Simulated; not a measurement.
## Two states of LiCuO$_{2}$

```
CELL_PARAMETERS angstrom
1.44003 2.49420 0.00000
-2.88006 4.98841 0.00000
0.00000 0.00000 10.31241
ATOMIC_POSITIONS crystal
Li 0.00000 0.00000 0.00000
Li 0.00000 0.50000 0.00000
Li 0.00000 0.00000 0.50000
Li 0.00000 0.50000 0.50000
Cu 0.33330 0.16670 0.75000
Cu 0.33330 0.66670 0.75000
Cu 0.66660 0.33335 0.25000
Cu 0.66660 0.83335 0.25000
O 0.33330 0.16670 0.12850
O 0.33330 0.66670 0.12850
O 0.66660 0.33335 0.62850
O 0.66660 0.83335 0.62850
O 0.33330 0.16670 0.37150
O 0.33330 0.66670 0.37150
O 0.66670 0.33335 0.87150
O 0.66670 0.83335 0.87150
```

Method: PBE, with U_eff = 2.36 eV on Cu d (atomic projectors); PAW, plane waves to 420 eV, 8×4×2 Γ-centred mesh, fermi-dirac occupations (width 0.1 eV), atoms fixed.

State A: Cu5 up, Cu6 up, Cu7 up, Cu8 up, O9 up, O10 up, O11 up, O12 up, O13 up, O14 up, O15 up, O16 up (collinear spin). State B: Cu5 up, Cu6 up, Cu7 down, Cu8 down, O9 down, O10 down, O11 up, O12 up, O13 down, O14 down, O15 up, O16 up (collinear spin).

Problem. Which state is lower, and how do they differ?

Solution. State A is lower by 2.4 meV an atom at zero smearing; in free energy at this smearing B lies +1.8 meV an atom from A. So small a gap isn't resolved on this mesh where a state is a metal.

| state | free energy (meV/atom) | largest moment in a small sphere (μB) | net moment (μB/cell) | gap on mesh (eV) | pressure (GPa) | largest force (eV/Å) |
| --- | --- | --- | --- | --- | --- | --- |
| A | 0.0 | 0.71 | 7.92 | metal | -1.8 | 0.04 |
| B | 1.8 | 0.71 | 0.00 | metal | -2.1 | 0.01 |

Origin: a known structure type with other elements, at an estimated volume, so it need not be a known compound. Caveats: the k mesh is coarse if the cell is a metal.

Time and hardware: of two timed runs behind this (inputs of 16 atoms), the shorter took 69 s of wall time and the longer 82 s, on 2 threads (processor not recorded). The program was a development build.
